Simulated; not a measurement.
## Z2 indices of YbSi$_{2}$Os$_{2}$, calculated with an electronic-structure code

Space group I4/mmm (No. 139), 5 atoms in the cell of the first input below: a = 5.630 Å, b = 5.630 Å, c = 5.630 Å, α = 137.19°, β = 137.19°, γ = 62.14°.

The volume is a measured one, the structure type a prototype's, with its volume kept and shape and atoms relaxed (pressure 6.0 GPa with this functional, without spin–orbit coupling). Functional: PBE.

Input:

```yaml
crystal:
  lattice:
    - [-2.0546209541, 2.0546209541, 4.8222273735]
    - [2.0546209541, -2.0546209541, 4.8222273735]
    - [2.0546209541, 2.0546209541, -4.8222273735]
  atoms:
    - { symbol: Yb, position: [0.0, 0.0, 0.0] }
    - { symbol: Os, position: [0.75, 0.25, 0.5] }
    - { symbol: Os, position: [0.25, 0.75, 0.5] }
    - { symbol: Si, position: [0.3744240303, 0.3744240303, 0.0] }
    - { symbol: Si, position: [0.6255759697, 0.6255759697, 0.0] }
basis:
  ecutwfc: 420
  ecutrho_ratio: 4
kpoints:
  mp_grid: { grid: [6, 6, 6] }
hamiltonian:
  xc: pbe
scf:
  occupations: { method: gaussian, width: 0.05 }
output:
  forces: true
  stress: true
  eigenvalues: true
  populations: true
  hubbard: { sites: [{ species: Yb, l: f }] }
  topological_invariants: true
magnetization:
  noncollinear: true
  spin_orbit: true
```

```bash
dft run input.yaml --threads 8 --pin off --max-ram 15360MiB --backend cpu --events-out ev --progress --plain --runs-dir out
```

Time: 12 min on 8 threads of Arm Neoverse V2, with other jobs on the host, peak memory 7.5 GiB.

Without spin–orbit coupling the gap on a 10×10×10 mesh is 0.00 eV (the bands touch or overlap there). With it, in a separate run (self-consistent on 10×10×10, bands on 12×12×12), the bands overlap in energy by 0.94 eV (an overlap on a mesh is a lower bound, as the extrema may lie between its points). The indices are those of the lowest 64 bands, and their direct separation from the next band is open.

Odd-parity bands among them at the eight time-reversal-invariant momenta (inversion centre at 0.000 0.000 0.000):

| k | odd bands |
| --- | --- |
| 0.0 0.0 0.0 | 38 |
| 0.0 0.0 0.5 | 38 |
| 0.0 0.5 0.0 | 40 |
| 0.0 0.5 0.5 | 40 |
| 0.5 0.0 0.0 | 40 |
| 0.5 0.0 0.5 | 40 |
| 0.5 0.5 0.0 | 38 |
| 0.5 0.5 0.5 | 42 |

Task: What are the Z2 indices by the rule of Fu and Kane?

Result: Each Kramers pair counts once, so δ = (−1)^(odd bands / 2): −, −, +, +, +, +, −, −. The product of all eight gives ν0, the products over the planes k_i = 1/2 the weak indices: (0;000). Summing the odd pairs gives Z4 = 2, a double inversion that Z2 doesn't see. The Wilson-loop planes give (0;000).

Caveats: Z2 indices don't see topology that rests on crystal symmetry, and an even number of inversions cancels; atoms feel forces of up to 0.14 eV/Å at volume ratio 1.00; bands overlap in energy, so the bands counted are not the filled states; f levels without a Hubbard U lie too near the Fermi level and can invert bands falsely; the cell shown stands at 5.6 GPa, so it isn't this functional's equilibrium; the k-mesh was not tested; the smallest direct separation, 0.008 eV, lies at k = (0.24, 0.76, 0.00), away from the time-reversal-invariant momenta; it has to stay open for the indices to be defined, but with an inversion centre they change only where bands swap parity at a time-reversal-invariant momentum.

The trivial strong index follows from how the body-centred tetragonal lattice groups the eight momenta. The four N points and the two X points enter as symmetry-related sets and cancel in the product, leaving only Γ and Z. Their odd counts, 38 and 42, differ by two Kramers pairs, so the sign is the same at both.

Yb sits on the inversion centre, so its 4f orbitals are odd at all eight momenta, and a completely filled f shell can't create the differences between them. Os and Si occupy sites exchanged by inversion and form even and odd combinations, so the variation probably reflects which Os d–Si p combinations fall among the counted bands, along with any exchange with f states.

If the direct separation stays open, Z4 = 2 together with vanishing weak indices points to crystalline or higher-order topology of this band set, not to a strong topological insulator. Parities alone don't distinguish mirror-protected surface states from hinge modes, and in this semimetallic band structure either could be masked by bulk states.
